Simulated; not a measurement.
## Band table of MgPd

```
CELL_PARAMETERS angstrom
3.18923 0.00000 0.00000
0.00000 3.18923 0.00000
0.00000 0.00000 3.18923
ATOMIC_POSITIONS crystal
Mg 0.00000 0.00000 0.00000
Pd 0.50000 0.50000 0.50000
```

The cell comes from a relaxation on PAW files under the same functional, begun from a database entry that needn't be the ground state.

Computed with an electronic-structure code; functional PBE, scalar-relativistic. Settings: a Γ-centred 13×13×13 k mesh, Fermi–Dirac smearing of 0.05 eV, no spin polarisation. Methods: LAPW: all electrons, basis error target 0.5 meV/atom.

Path points, in fractions of the reciprocal vectors: Γ (0.000, 0.000, 0.000), X (0.000, 0.500, 0.000), M (0.500, 0.500, 0.000), R (0.500, 0.500, 0.500). The distance column jumps between branches of the path. Levels in eV from the Fermi level; bands 9 to 16, counted from the lowest band of the run. The gap is zero, the pressure -0.08 GPa.

```
# k(1/Å) point b9 b10 b11 b12 b13 b14 b15 b16
0.000 Γ -7.51 -3.93 -3.93 -2.04 -2.04 -2.04 6.88 6.88
0.141 - -7.43 -3.91 -3.89 -2.08 -2.08 -2.03 6.13 7.00
0.281 - -7.18 -3.87 -3.80 -2.19 -2.19 -2.02 4.75 7.33
0.422 - -6.79 -3.80 -3.66 -2.35 -2.35 -2.00 3.30 7.84
0.563 - -6.27 -3.72 -3.51 -2.51 -2.51 -1.98 1.95 8.49
0.704 - -5.67 -3.65 -3.40 -2.65 -2.65 -1.96 0.80 8.65
0.844 - -5.12 -3.60 -3.38 -2.74 -2.74 -1.95 -0.03 8.48
0.985 X -4.87 -3.58 -3.41 -2.77 -2.77 -1.95 -0.34 8.42
1.126 - -4.79 -3.58 -3.54 -2.77 -2.56 -1.98 -0.34 8.30
1.267 - -4.56 -3.87 -3.43 -2.75 -2.15 -2.09 -0.33 7.90
1.407 - -4.25 -4.15 -3.21 -2.73 -2.24 -1.69 -0.31 6.74
1.548 - -4.39 -3.96 -2.81 -2.70 -2.40 -1.21 -0.30 5.29
1.689 - -4.56 -3.76 -2.68 -2.53 -2.24 -0.75 -0.28 3.98
1.829 - -4.67 -3.65 -2.66 -2.62 -1.64 -0.40 -0.27 2.96
1.970 M -4.71 -3.62 -2.65 -2.65 -1.36 -0.26 -0.26 2.54
2.169 - -4.64 -3.69 -2.63 -2.62 -1.78 -1.03 0.27 3.14
2.368 - -4.64 -3.82 -2.57 -2.54 -2.41 -2.12 1.22 3.73
2.567 - -5.22 -3.71 -2.95 -2.69 -2.46 -2.42 2.32 4.13
2.766 - -6.10 -3.66 -3.38 -2.66 -2.33 -2.28 3.52 4.66
2.965 - -6.86 -3.78 -3.68 -2.36 -2.19 -2.16 4.82 5.43
3.164 - -7.34 -3.89 -3.87 -2.12 -2.08 -2.07 6.12 6.35
3.363 Γ -7.51 -3.93 -3.93 -2.04 -2.04 -2.04 6.88 6.88
3.607 - -7.26 -3.85 -3.85 -2.13 -2.11 -2.11 6.21 6.21
3.851 - -6.54 -3.63 -3.63 -2.35 -2.34 -2.34 5.20 5.20
4.094 - -5.48 -3.32 -3.32 -2.64 -2.64 -2.51 4.43 4.43
4.338 - -4.54 -3.35 -3.35 -2.56 -2.56 -2.05 3.94 3.94
4.582 - -4.21 -3.72 -3.72 -2.04 -2.04 -0.44 3.66 3.66
4.826 - -4.14 -4.01 -4.01 -1.53 -1.53 1.81 3.47 3.47
5.069 R -4.12 -4.12 -4.12 -1.32 -1.32 3.39 3.39 3.39
5.268 - -4.14 -4.06 -4.02 -1.53 -1.40 2.47 2.85 3.76
5.467 - -4.20 -3.89 -3.77 -2.01 -1.70 1.14 1.73 4.71
5.666 - -4.22 -3.64 -3.48 -2.53 -2.26 0.26 0.54 5.97
5.865 - -4.17 -3.64 -3.34 -2.98 -2.50 -0.57 -0.13 7.37
6.064 - -4.25 -3.99 -3.31 -3.06 -2.25 -1.54 -0.28 7.82
6.263 - -4.71 -3.68 -3.51 -2.85 -2.34 -2.02 -0.33 8.22
6.462 X -4.87 -3.58 -3.41 -2.77 -2.77 -1.95 -0.34 8.42
7.856 R -4.12 -4.12 -4.12 -1.32 -1.32 3.39 3.39 3.39
7.996 - -4.15 -4.07 -4.07 -1.47 -1.32 3.11 3.11 3.27
8.137 - -4.24 -3.93 -3.93 -1.85 -1.33 2.49 2.49 3.05
8.278 - -4.36 -3.70 -3.70 -2.36 -1.33 1.77 1.77 2.86
8.418 - -4.49 -3.41 -3.41 -2.86 -1.34 1.05 1.05 2.71
8.559 - -4.60 -3.27 -3.08 -3.08 -1.35 0.42 0.42 2.61
8.700 - -4.68 -3.53 -2.78 -2.78 -1.36 -0.07 -0.07 2.56
8.841 M -4.71 -3.62 -2.65 -2.65 -1.36 -0.26 -0.26 2.54
```

Cost: the run behind this (2 atoms in its input) took 19 s on one thread of Arm Neoverse V2, with a peak memory of 0.38 GiB. The command was `dft run input.yaml --threads 1 --pin off --max-ram 2048MiB --backend cpu --events-out ev --progress --plain --runs-dir out`. The host was shared, and the program was a development build.
